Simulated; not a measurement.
Molecular dynamics on a 2×2×1 supercell (16 atoms) of GaBSb₂ (ordering on zincblende), relaxed with r2SCAN. Forces come from PBEsol in a plane-wave code: Langevin thermostat and barostat (NPT), 800 K, steps of 3 fs. Spin polarisation is off, nuclei are classical, and the run is far too short for thermal averages. The structure comes from a prototype and may be hypothetical.

```yaml
crystal:
  lattice:
    - [7.9884072288, 0.0, 0.0]
    - [0.0, 7.9884072288, 0.0]
    - [0.0, 0.0, 5.8003750359]
  atoms:
    - { symbol: B, position: [0.0, 0.0, 0.0] }
    - { symbol: Sb, position: [0.0, 0.25, 0.2172915759] }
    - { symbol: Ga, position: [0.25, 0.25, 0.5] }
    - { symbol: Sb, position: [0.25, 0.0, 0.7827084241] }
    - { symbol: B, position: [0.0, 0.5, 0.0] }
    - { symbol: Sb, position: [0.0, 0.75, 0.2172915759] }
    - { symbol: Ga, position: [0.25, 0.75, 0.5] }
    - { symbol: Sb, position: [0.25, 0.5, 0.7827084241] }
    - { symbol: B, position: [0.5, 0.0, 0.0] }
    - { symbol: Sb, position: [0.5, 0.25, 0.2172915759] }
    - { symbol: Ga, position: [0.75, 0.25, 0.5] }
    - { symbol: Sb, position: [0.75, 0.0, 0.7827084241] }
    - { symbol: B, position: [0.5, 0.5, 0.0] }
    - { symbol: Sb, position: [0.5, 0.75, 0.2172915759] }
    - { symbol: Ga, position: [0.75, 0.75, 0.5] }
    - { symbol: Sb, position: [0.75, 0.5, 0.7827084241] }
kpoints:
  mp_grid: { grid: [2, 2, 2] }
hamiltonian:
  xc: pbesol
scf:
  occupations: { method: fermi_dirac, width: 0.069 }
md:
  ensemble: npt_langevin
  temperature: 800
  timestep: 3.0
  n_steps: 30
  initial_velocities: maxwell_boltzmann
  seed: 6225
```

Run as `dft run input.yaml --threads 4 --pin off --max-ram 3686MiB --backend cpu --events-out ev --progress --plain --runs-dir out`. It took 2.1 min on 4 threads of Arm Neoverse V2, with other jobs on the host; peak host memory 1.5 GiB.

| step | t (fs) | T (K) | free energy F from step 0 (meV/atom) | kinetic energy (meV/atom) | pressure (GPa) | volume (Å³/atom) | largest force (eV/Å) |
| --- | --- | --- | --- | --- | --- | --- | --- |
| 0 | 0 | 750 | 0.0 | 96.9 | -0.59 | 23.13 | 0.37 |
| 1 | 3 | 727 | 2.1 | 94.0 | -0.59 | 23.14 | 0.60 |
| 2 | 6 | 739 | 9.0 | 95.6 | -0.49 | 23.15 | 0.85 |
| 3 | 9 | 663 | 19.8 | 85.7 | -0.40 | 23.16 | 1.24 |
| 4 | 12 | 694 | 32.9 | 89.8 | -0.24 | 23.18 | 1.55 |
| 5 | 15 | 702 | 46.5 | 90.7 | -0.11 | 23.22 | 1.72 |
| 6 | 18 | 635 | 57.9 | 82.1 | -0.05 | 23.25 | 1.77 |
| 7 | 21 | 643 | 65.3 | 83.2 | -0.02 | 23.27 | 2.04 |
| 8 | 24 | 596 | 68.9 | 77.1 | -0.08 | 23.30 | 2.22 |
| 9 | 27 | 534 | 68.9 | 69.0 | -0.23 | 23.33 | 2.20 |
| 10 | 30 | 545 | 66.9 | 70.4 | -0.38 | 23.36 | 1.99 |
| 11 | 33 | 566 | 64.2 | 73.1 | -0.53 | 23.38 | 1.71 |
| 12 | 36 | 620 | 62.4 | 80.2 | -0.62 | 23.39 | 1.57 |
| 13 | 39 | 577 | 62.2 | 74.6 | -0.69 | 23.38 | 1.51 |
| 14 | 42 | 528 | 63.1 | 68.2 | -0.72 | 23.37 | 1.50 |
| 15 | 45 | 550 | 64.7 | 71.1 | -0.68 | 23.36 | 1.55 |
| 16 | 48 | 647 | 67.2 | 83.7 | -0.55 | 23.33 | 1.79 |
| 17 | 51 | 604 | 72.3 | 78.1 | -0.41 | 23.29 | 2.13 |
| 18 | 54 | 553 | 79.7 | 71.4 | -0.24 | 23.26 | 2.56 |
| 19 | 57 | 439 | 86.3 | 56.8 | -0.13 | 23.23 | 2.95 |
| 20 | 60 | 475 | 89.1 | 61.4 | 0.03 | 23.20 | 3.08 |
| 21 | 63 | 525 | 88.1 | 67.9 | 0.13 | 23.17 | 2.87 |
| 22 | 66 | 579 | 84.0 | 74.9 | 0.18 | 23.14 | 2.47 |
| 23 | 69 | 647 | 79.9 | 83.7 | 0.24 | 23.10 | 2.31 |
| 24 | 72 | 673 | 77.2 | 87.1 | 0.29 | 23.07 | 2.49 |
| 25 | 75 | 660 | 74.6 | 85.3 | 0.30 | 23.03 | 2.58 |
| 26 | 78 | 676 | 72.9 | 87.4 | 0.34 | 22.98 | 2.58 |
| 27 | 81 | 673 | 73.9 | 87.0 | 0.42 | 22.93 | 2.52 |
| 28 | 84 | 613 | 76.8 | 79.2 | 0.49 | 22.89 | 2.34 |
| 29 | 87 | 626 | 82.5 | 80.9 | 0.64 | 22.84 | 2.13 |
| 30 | 90 | 651 | 91.5 | 84.2 | 0.83 | 22.81 | 2.32 |

The temperature starts at 750 K, is lowest at step 19 (439 K, 57 fs) and ends at 651 K. The atoms start on their lattice sites with kinetic energy alone, so much of it first passes into potential energy.

Positions (Å) and forces (eV/Å) at step 30:
```
cell (Å): 7.950 0.000 0.000; 0.000 7.950 0.000; 0.000 0.000 5.773
B    0.070   0.151  -0.178    -0.266   0.322   1.087
Sb   0.009   2.219   1.093     0.226  -1.386   0.807
Ga   2.022   1.947   2.803     0.055  -0.230  -0.053
Sb   2.126  -0.008   4.659    -0.316  -0.319  -1.870
B    0.044   4.139  -0.006    -1.230   0.548  -0.040
Sb  -0.132   6.127   1.131     0.760   0.190   0.334
Ga   1.900   5.822   2.888    -0.094   1.853  -1.076
Sb   1.803   3.976   4.460     1.051  -1.036   0.262
B    4.091   0.182  -0.047    -1.093   0.210   1.633
Sb   4.036   2.324   1.092    -0.278  -0.804   0.211
Ga   5.998   1.847   2.807    -0.132   0.137   0.032
Sb   5.920  -0.094   4.656     1.362  -0.022  -1.879
B    3.949   4.286  -0.327    -1.479  -0.524   1.410
Sb   3.910   5.975   1.171     0.062   1.017   0.278
Ga   5.950   5.870   2.886    -0.435  -0.060   0.034
Sb   5.843   3.843   4.558     1.806   0.105  -1.171
```
